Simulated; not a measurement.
Kick test of a cell of Li2O

The cell was reached from a generator's guess, though it ends in a space group that the part of the Crystallography Open Database at hand lists for this formula.

Computed with DFT PBE, scalar-relativistic, plane waves, PAW. Plane waves to 420 eV, a k mesh through Γ of 8×8×8 on the computed 3-atom cell and Gaussian smearing (0.02 eV); no spin polarisation.

The cell below (3 atoms, space group Fm-3m (No. 225)) is relaxed within its symmetry.

```
Li O
1.0
     0.00000    2.31301    2.31301
     2.31301    0.00000    2.31301
     2.31301    2.31301    0.00000
Li O
2 1
Direct
  0.75000 0.75000 0.75000
  0.25000 0.25000 0.25000
  0.00000 0.00000 0.00000
```

For the test a repeat of it with 6 atoms (edges 3.27, 3.27, 5.67 Å) was strained at random (σ = 1.5 % a component), the atoms were moved at random (σ = 0.15 Å), and all was relaxed again on a coarse 6×6×6 mesh (in the run’s order of axes) with 0.10 eV smearing, with no symmetry imposed.

**Question.** Does it come back?

**Answer.** It returns, within 1 meV/atom of the unmoved cell on that mesh and with the same symmetry when read at 0.1 Å. No instability shows in this cell; modes of other wave vectors, which need another repeat, aren't tested.

Wall times, where recorded: PBE single point (6 atoms), 1.6 s; PBE cell relaxation (2 runs, 3 to 6 atoms), 2.3 to 64 s each. They ran on one thread of Arm Neoverse V2. Launch command: `dft run input.yaml --threads 1 --pin off --max-ram 2560MiB --backend cpu --events-out ev --progress --plain --runs-dir out`. Each time covers all that its run computed. The hosts were shared, and the program was a development build.
